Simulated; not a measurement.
# GeSi: a single-point run

Aim: a sound single-point run of GeSi. The structure is shown as the input types it. The cell is built on a prototype (zincblende) and needn't be the phase found in nature.

Computed with an electronic-structure code (density functional or hybrid calculation with the settings of its input, plane waves (as first typed), unless a step's input says otherwise).

5 further runs of the same task are left out: 2 for a known fault of the program, 3 that didn't finish.

### 1 Starting point

It takes space group F-43m (No. 216, cubic). Conventional cell: a = 5.545 Å, b = 5.545 Å, c = 5.545 Å, α = 90.00°, β = 90.00°, γ = 90.00°. Ge (site symmetry -43m) has 4 Si at 2.40 Å as nearest neighbours. Si (site symmetry -43m) has 4 Ge at 2.40 Å as nearest neighbours.

As a file:

```xyz
2
Lattice="0.0000 2.7723 2.7723 2.7723 0.0000 2.7723 2.7723 2.7723 0.0000" Properties=species:S:1:pos:R:3 pbc="T T T"
Ge    0.0000    0.0000    0.0000
Si    1.3862    1.3862    1.3862
```

### 2 The calculation

input.yaml

```yaml
crystal:
  lattice:
    - [0.0, 2.7723312756, 2.7723312756]
    - [2.7723312756, 0.0, 2.7723312756]
    - [2.7723312756, 2.7723312756, 0.0]
  atoms:
    - { symbol: Ge, position: [0.0, 0.0, 0.0] }
    - { symbol: Si, position: [0.25, 0.25, 0.25] }
kpoints:
  mp_grid: { grid: [4, 4, 4] }
hamiltonian:
  xc: hse06
scf:
  occupations: { method: fixed }
  n_extra_bands: 4
  max_iter: 100
output:
  forces: true
  stress: true
  eigenvalues: true
basis:
  ecutwfc: 160
```

Run with:

```bash
> dft run input.yaml --threads 4 --pin off --max-ram 3686MiB --backend cpu --events-out ev --progress --plain --runs-dir out
```

**Question.** How will this run end, and is anything wrong with its input?

The program finished normally, with warnings (cutoff below recommended, stress exchange threshold loose, stress scf threshold loose). Its log warns: «basis.ecutwfc = 160 eV is below the records' recommended 420 eV ...»

The suspect setting: basis.ecutwfc is 160. With so few plane waves the basis is incomplete by a wide margin. The potentials' recommended cutoff is 420 eV.

The test: delete basis.ecutwfc (the default then holds).

Of two timed runs behind this (inputs of 2 atoms), the shorter needed 2 s of wall time and the longer 4.3 s, on 4 threads (processor not recorded). Of these: HSE06 single point, 4.3 s. The program was a development build.
